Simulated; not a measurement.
Input

```yaml
crystal:
  lattice:
    - [5.0205613062, 0.0, 0.0]
    - [0.0, 5.0205613062, 0.0]
    - [0.0, 0.0, 5.0205613062]
  atoms:
    - { symbol: Zn, position: [1.0, 0.0, 0.0] }
    - { symbol: Zn, position: [0.5, 0.5, 0.5] }
    - { symbol: Zn, position: [0.25, 0.0, 0.5] }
    - { symbol: Zn, position: [0.75, 1.0, 0.5] }
    - { symbol: Zn, position: [0.5, 0.25, 0.0] }
    - { symbol: Zn, position: [0.5, 0.75, 1.0] }
    - { symbol: Zn, position: [1.0, 0.5, 0.25] }
    - { symbol: Zn, position: [1.0, 0.5, 0.75] }
hamiltonian:
  xc: revpbe
  pseudopotentials:
    kind: paw
    paw:
      Zn: "pseudopotentials/Zn.paw"
basis:
  ecutwfc: 420
  fft_grid_basis: typed
kpoints:
  mp_grid: { grid: [7, 7, 7], shift: [0, 0, 0] }
magnetization:
  spin_polarized: false
scf:
  occupations: { method: fermi_dirac, width: 0.1 }
```

Output

```
Engine: dft, aarch64-unknown-linux-gnu
Pseudopotentials: kind: paw
Pseudopotential: Zn, paw, valence charge 12, recommended cutoff 420 eV (normal) 
Functional definition: revPBE
  parameter kappa = 1.245
  parameter beta = 0.06672455060314922
  exchange = pbe_x(kappa = kappa, mu = beta*pi^2/3)
  correlation = pbe_c(beta = beta)
Crystal: 8 atoms, lattice volume = 126.548 Å³
Basis set: ecut = 420 eV, 2517 PW (Γ)
Bands: 56, of which v1, the nominal top of the filled ones, is band 48 counted from 1 (47 counted from 0)
Symmetry: 48 space group operations
Space group: Pm-3n (ITA 223), of the structure as read, at distance tolerance 5.0e-5 Å
k-points: 20 of 343
Non-local potential: Zn, projectors of the file, l = 0: 2, l = 1: 2, l = 2: 3, l = 3: 1
PAW form: soft (Blöchl's): semilocal exchange-correlation on the pseudo side does not see the compensation charge
PAW frozen core: Zn, regenerated for the run's functional, and the local potential with it (the file was generated under x = pbe(κ = 0.804, μ = 0.2195149727645171), c = pbe(β = 0.06672455060314922))
PAW one-centre angular grid: Zn, 590 points (default); XC on 64 Gauss nodes
Initial density: superposition of atomic densities (neutral atoms: chi_scale 0, normalization atom), corrected by the library's trained network
Initial wavefunctions: pseudopotential atomic-orbital guess
Functional: x = revpbe(κ = 1.245, μ = 0.2195149727645171), c = pbe(β = 0.06672455060314922)
SCF iter   1: F=—  HF=-26582.883584 eV  |F-HF|=—  |Δ(HF+E_count)|=         —  Δρ=4.34e-3  dr2=1.14e-2  ethr=1.77e-3  ⟨swp⟩=8.6  Hψ=4601  notcnv=0  defer=1
SCF iter   2: F=—  HF=-26582.881948 eV  |F-HF|=—  |Δ(HF+E_count)|=   1.64e-3  Δρ=7.78e-4  dr2=5.73e-4  ethr=1.18e-5  ⟨swp⟩=2.0  Hψ=2256  notcnv=0  defer=1
SCF iter   3: F=—  HF=-26582.881226 eV  |F-HF|=—  |Δ(HF+E_count)|=   7.22e-4  Δρ=6.88e-4  dr2=3.58e-4  ethr=5.97e-7  ⟨swp⟩=2.0  Hψ=2068  notcnv=0  defer=1
SCF iter   4: F=—  HF=-26582.881226 eV  |F-HF|=—  |Δ(HF+E_count)|=   2.25e-7  Δρ=1.22e-4  dr2=2.00e-5  ethr=3.73e-7  ⟨swp⟩=2.1  Hψ=1987  notcnv=0  defer=1
SCF iter   5: F=—  HF=-26582.881229 eV  |F-HF|=—  |Δ(HF+E_count)|=   2.79e-6  Δρ=1.10e-4  dr2=1.06e-5  ethr=2.08e-8  ⟨swp⟩=2.0  Hψ=2064  notcnv=0  defer=1
SCF iter   6: F=—  HF=-26582.881223 eV  |F-HF|=—  |Δ(HF+E_count)|=   6.04e-6  Δρ=1.69e-5  dr2=2.79e-7  ethr=1.10e-8  ⟨swp⟩=2.0  Hψ=2057  notcnv=0  defer=1
SCF iter   7: F=-26582.881223 eV  HF=-26582.881223 eV  |F-HF|=7.50e-9  |Δ(HF+E_count)|=   1.45e-7  Δρ=7.14e-6  dr2=3.55e-8  ethr=1.04e-10  ⟨swp⟩=3.0  Hψ=3044  notcnv=0
SCF 1 converged in 7 iterations: F = -26582.881223 eV  dr2 = 3.55e-8
SCF converged after 7 iterations
Free energy (F): -26582.881223 eV
Harris-Foulkes:  -26582.881223 eV  (|F-HF|=7.50e-9)
Internal energy: -26582.803743 eV  (E = F + TS)
E sigma→0 (E₀):  -26582.842483 eV
Entropy (-TS):   -0.077480 eV (-9.685 meV/atom)
Fermi energy:    10.432187 eV
--- Per-component energies (eV) ---
  E_band       = 355.946917
  E_kinetic    = 1043.752507
  E_local      = -12494.720249  (includes V_loc(G=0)·N_el)
  E_nonlocal   = 4886.777588
  E_hartree    = 5235.475877
  E_xc         = -1101.186039
  E_vxc        = -414.595458  (∫ρ·V_xc dr)
  E_paw        = -14630.959987  (= ΣΔE_a)
  E_vpaw       = -3136.201384  (= ΣTr[D̂ρ^β])
  E_aug_tail   = -0.002852  (compensation charges beyond the density's cutoff)
  E_ewald      = -9521.485357
  E_core_change = -0.455232  (= ΣΔE_core)
  E_smearing   = -0.077480  (= −TS)
  E_closure    = -0.000000  (closes the sum)
  Σ components = -26582.881223   (vs F -26582.881223, Δ=0.00e0)
```

Command:

```sh
dft run input.yaml --threads 4 --pin off --max-ram 8192MiB --backend cpu --events-out ev --progress --plain --runs-dir out
```

On 4 threads of Arm Neoverse V1 (shared host) this took about 3 s of wall time and 9.3 s of CPU time, with 0.51 GiB at the peak.
